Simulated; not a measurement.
**YTl: Boltzmann equation against the high-temperature formula (computed with an electronic-structure code)**

Space group Pm-3m (No. 221), 2 atoms in the cell of the first input below: a = 3.806 Å, b = 3.806 Å, c = 3.806 Å, α = 90.00°, β = 90.00°, γ = 90.00°.

The cell was built from a prototype of a structure type listed for this compound, relaxed without spin–orbit coupling to zero pressure (pressure 0.0 GPa with this functional, without spin–orbit coupling). Functional: PBE.

Input:

```yaml
crystal:
  lattice:
    - [3.8060242387, 0.0, 0.0]
    - [0.0, 3.8060242387, 0.0]
    - [0.0, 0.0, 3.8060242387]
  atoms:
    - { symbol: "Y", position: [0.0, 0.0, 0.0] }
    - { symbol: Tl, position: [0.5, 0.5, 0.5] }
basis:
  ecutwfc: 420
  ecutrho_ratio: 4
kpoints:
  mp_grid: { grid: [10, 10, 10] }
hamiltonian:
  xc: pbe
scf:
  occupations: { method: methfessel_paxton, width: 0.2 }
output: {}
phonons:
  supercell: [2, 2, 2]
  qpath:
    path:
      - [[0.0, 0.0, 0.0], [0.0, 0.5, 0.0], [0.5, 0.5, 0.0], [0.0, 0.0, 0.0], [0.5, 0.5, 0.5], [0.0, 0.5, 0.0]]
      - [[0.5, 0.5, 0.5], [0.5, 0.5, 0.0]]
    npoints: 6
  electrical_resistivity: { mesh: [20, 20, 20], temperatures: [50, 100, 200, 300, 500] }
  superconductivity: { mesh: [20, 20, 20], eliashberg_equations: false }
```

```bash
dft run input.yaml --threads 8 --pin off --max-ram 15360MiB --backend cpu --events-out ev --progress --plain --runs-dir out
```

Time: 35 s on 8 threads of Arm Neoverse V2, on a shared host, peak memory 2.7 GiB.

λ_tr,xx from the finest mesh down: 0.522, 0.460, 0.360. The next coarser mesh moves the resistivity at 300 K by 4 % along the axis that moves most.

The run gives λ_tr,xx = 0.522 and a Drude plasma energy ħω_p,xx = 4.16 eV.

Estimate the resistivity along x at 300 K from the high-temperature formula.

ħ/τ = 2π λ_tr k_B T = 0.0848 eV and ρ = 1/(ε0 ω_p² τ) = 36.43 μΩ cm. The Boltzmann solution gives 32.58 μΩ cm, so the estimate is 12 % high; λ_tr itself still moves by 12 % between the two finest meshes.

| T (K) | ρ_xx (μΩ cm) | ρ_zz (μΩ cm) | formula, xx | R_H, field along x, y or z (10⁻¹¹ m³/C) |
| --- | --- | --- | --- | --- |
| 50 | 3.52 | 3.52 | 6.07 | -52.6 |
| 100 | 9.75 | 9.75 | 12.14 | -53.4 |
| 200 | 21.43 | 21.43 | 24.29 | -54.3 |
| 300 | 32.58 | 32.58 | 36.43 | -55.3 |
| 500 | 53.37 | 53.37 | 60.72 | -58.4 |

At 300 K the next coarser mesh moves R_H by up to 8 %.

At 50 K the solution is 0.58 times the linear formula, and at 500 K 0.88 times. The formula is meant for temperatures above the phonon energies and for bands that vary little within k_B T.

Caveats: melting below the highest temperature wasn't checked; no spin-orbit coupling, which matters for these elements; not converged in the fine mesh; small supercell, couplings not converged in it.

The linear formula overestimates the resistivity at every temperature, most strongly at 50 K, where the Boltzmann solution gives 3.52 rather than 6.07 μΩ cm. This is the expected Bloch–Grüneisen behaviour: on cooling, the higher-energy phonons freeze out, and those that remain scatter mostly through small angles, which relaxes the current poorly. The gap narrows up to 300 K but widens slightly at 500 K, so incomplete phonon excitation can't be the whole explanation. Scattering that varies over the Fermi surface probably contributes, since the full solution lets current favour the weakly scattered states, as does band variation within the thermal window; incomplete sampling of λ_tr could also account for part of the remaining offset.

The negative Hall coefficient indicates a predominantly electron-like response, but it isn't a carrier count. With an even number of valence electrons per cell, nonmagnetic YTl has equal electron and hole densities, so the sign reflects their different velocities, band curvatures and scattering rates.
